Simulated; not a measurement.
Method: DFT PBE, scalar-relativistic, plane waves, PAW. All cells share a 420 eV cutoff and Γ-centred k meshes spaced about 0.3 Å⁻¹ or finer (0.25 for metals, 2π included). No spin polarisation.

Relaxed structures of In3B2H3, with energies over the first row. Coordination counts B or H atoms around In (for each partner element, those within 1.25 times its shortest distance or 1.15 times the sum of covalent radii, where it is the nearest in units of that sum or under 1.3; a plus sign parts groups by distance over the sum of covalent radii; the shortest distance is added where it exceeds 1.18 times the sum of covalent radii; a slash parts the counts of unlike sites).

```json
{"#": "1", "form": "Cmmm", "sites": "In 4k, 2b; B 4h; H 4f, 2d", "V (Å³/atom)": "14.4", "coordination": "In 2/4+8 from 4.7 Å", "ΔE (meV/atom)": "0"}
{"#": "2", "form": "Cmmm", "sites": "In 4j, 2b; B 4g; H 4h, 2c", "V (Å³/atom)": "16.5", "coordination": "In 2/4", "ΔE (meV/atom)": "208"}
{"#": "3", "form": "P4/mmm", "sites": "In 2f, 1a; B 1c, 1d; H 2e, 1b", "V (Å³/atom)": "15.4", "coordination": "In 2", "ΔE (meV/atom)": "209"}
```

A further structure, relaxed alike:

Space group P-6m2 (No. 187). a = 6.241 Å, b = 6.241 Å, c = 5.209 Å, α = 90.00°, β = 90.00°, γ = 120.00°
| atom | site | symmetry | x | y | z |
| --- | --- | --- | --- | --- | --- |
| In | 3j | mm2 | 0.4949 | 0.5051 | 0.0000 |
| B | 2i | 3m. | 0.6667 | 0.3333 | 0.3370 |
| H | 3k | mm2 | 0.5672 | 0.4328 | 0.5000 |

Question: Place it among the others.

Answer: It falls between rows 1 and 2, 37 meV/atom above row 1, with space group P-6m2 (No. 187) and 22.0 Å³/atom. The shortest distance is 1.37 Å (B–H) in this cell and 1.39 Å (B–H) in row 1. This cell and row 1 both hold B–B pairs. Around In lie 2 B at 2.55 Å, 2 H at 2.72 Å, 2 In at 3.03 Å and 2 In at 3.22 Å; B is surrounded by 3 H at 1.37 Å, 1 B at 1.70 Å and 3 In at 2.55 Å; H is surrounded by 2 B at 1.37 Å, 2 H at 1.86 Å and 2 In at 2.72 Å.

Even the lowest cell shown lies +0.50 eV/atom against the elements' standard structures at this level. The k mesh leaves some 4 meV/atom of noise in the energy of each metallic cell. With hydrogen, zero-point motion can shift such differences by 10 meV/atom or more. Row 1 has imaginary phonons (to 1800i cm⁻¹), so it is a saddle point at this level. Other cells relaxed within their symmetry can be saddle points. Some candidate types were left out of the draw beforehand, so a known form may be missing.

Wall times, where recorded: PBE cell relaxation (4 runs, 8 atoms), 59 s to 2.3 min each on one thread; PBE phonon run, 15 min on 3 threads. They ran on Intel Xeon at 2.7 GHz. Launch command of the longest: `dft run input.yaml --threads 3 --pin off --max-ram 7680MiB --backend cpu --events-out ev --progress --plain --runs-dir out`. The times give a sense of scale, and aren't a controlled comparison. The hosts were shared, and the program was a development build.
